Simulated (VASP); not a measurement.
ZrGe: single point with PBEsol

The system is ZrGe.

```
CELL_PARAMETERS angstrom
0.00000 3.00339 3.00339
3.00339 0.00000 3.00339
3.00339 3.00339 0.00000
ATOMIC_POSITIONS crystal
Zr 0.00000 0.00000 0.00000
Ge 0.25000 0.25000 0.25000
```

The cell comes from a database or a generator and needn't be the stable form of this composition.

| Property | Result |
| --- | --- |
| Program | VASP 6.6.1 |
| Task | single point |
| Functional | PBEsol |
| Potentials or basis | VASP PAW PBE potentials, release 64 (Zr_sv, Ge_d) |
| Cutoff | 520 eV |
| k mesh | 6 × 6 × 6 |
| Occupations | gaussian, width 0.05 eV |
| Spin | no spin polarisation |

```
Pressure               : 1.5 GPa
Band gap on the k mesh : 0.06 eV, direct
```

Levels at points of the mesh, in eV from the valence-band top:
| k point | band 11 | band 12 | band 13 | band 14 | band 15 | band 16 |
| --- | --- | --- | --- | --- | --- | --- |
| (0.00, 0.00, 0.00) | -1.50 | -1.50 | -1.50 | 1.44 | 1.44 | 3.57 |
| (0.50, 0.00, 0.00) | -2.48 | -1.12 | -1.12 | 1.85 | 1.85 | 2.06 |
| (0.50, 0.50, 0.00) | -2.97 | 0.00 | 0.00 | 0.06 | 2.18 | 2.27 |

Run time: 7.8 s on 1 thread of Intel(R) Xeon(R) 6975P-C (Granite Rapids), on a shared host, peak memory 0.17 GiB.

Caveat: the PAW data sets were made with another functional, which shifts forces and pressure a little. A k mesh can miss the band edges.
